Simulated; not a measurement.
# CaZn2Sb2: a short molecular-dynamics run

What does CaZn2Sb2 do over 30 steps of 1 fs under a Langevin thermostat and barostat at 100 K and 0 GPa? The cell is a distorted structure of 5 atoms, taken as it stands, without a relaxation.

Method: DFT PBE, plane waves, PAW, scalar-relativistic, no spin polarisation.

## (1) Starting point

The cell holds 5 atoms (CaSb2Zn2): a = 4.495 Å, b = 4.519 Å, c = 7.561 Å, α = 90.07°, β = 90.12°, γ = 120.33°.

Coordinates:

```xyz
5
Lattice="4.4954 -0.0196 -0.0046 -2.2647 3.9102 -0.0029 -0.0077 -0.0101 7.5609" Properties=species:S:1:pos:R:3 pbc="T T T"
Zn   -0.0999    2.5880    4.8923
Zn    2.3160    1.3720    2.7999
Ca   -2.2446    3.8826    7.4261
Sb   -0.0765    2.7004    1.9529
Sb    2.2427    1.3601    5.4667
```

## (2) Dynamics

Contents of input.yaml:

```yaml
crystal:
  lattice:
    - [4.495425, -0.019574, -0.00456]
    - [-2.264664, 3.910176, -0.002927]
    - [-0.007664, -0.010106, 7.560893]
  atoms:
    - { symbol: Zn, position: [0.313955, 0.665116, 0.647504] }
    - { symbol: Zn, position: [0.694822, 0.355317, 0.370873] }
    - { symbol: Ca, position: [0.003862, 0.995502, 0.982558] }
    - { symbol: Sb, position: [0.332503, 0.692946, 0.25876] }
    - { symbol: Sb, position: [0.677994, 0.353106, 0.723563] }
kpoints:
  mp_grid: { grid: [4, 4, 2] }
magnetization:
  spin_polarized: false
scf:
  occupations: { method: fermi_dirac, width: 0.1 }
hamiltonian:
  pseudopotentials: { kind: paw, source: dft }
  xc: pbe
basis:
  ecutwfc: 420
md:
  timestep: 1.0
  n_steps: 30
  ensemble: npt_langevin
  temperature: 100.0
  initial_velocities: maxwell_boltzmann
  seed: 450257
  pressure: 0.0
```

Run with:

```console
$ dft run input.yaml --threads 2 --pin off --max-ram 2560MiB --backend cpu --events-out ev --progress --plain --runs-dir out
```

Before running it: what results should come out? Wanted: temperature, first and last step; temperature, second half; potential energy, second half; largest change of the conserved energy; volume, first and last step; mean square displacement, second half.

**Answer**, as computed:

| quantity | value |
| --- | --- |
| length | 30 steps of 1 fs |
| temperature, first and last step | 80 and 207 K |
| temperature, second half | mean 212 K, from 190 to 228 K |
| potential energy, second half | -15 meV/atom from the start |
| largest change of the conserved energy | 0.06 meV/atom |
| volume, first and last step | 26.51 and 27.20 Å³/atom |
| mean square displacement, second half | Zn 0.004, Ca 0.004, Sb 0.001 Å² |

What this shows: Against a set 100 K the second half averages 212 K, going from 216 to 207 K over that half. The conserved energy strays from its start by at most 0.06 meV/atom, 0.3 % of the mean kinetic energy, which is good for a step of 1 fs. The farthest move is 0.12 Å, against a mean nearest distance of 2.6 Å at the start: no atom has changed site so far. The volume changes by +2.6 % from first to last step. Settings off the usual here: hamiltonian.pseudopotentials. A run of 30 fs with 5 atoms shows the motion but fixes no equilibrium value. The cutoff lies under what these potentials recommend, so forces and energies are not converged in the basis.

Cost: the run behind this (5 atoms in its input) took 4.8 min (wall time) on 2 threads (processor not recorded). The program was a development build.
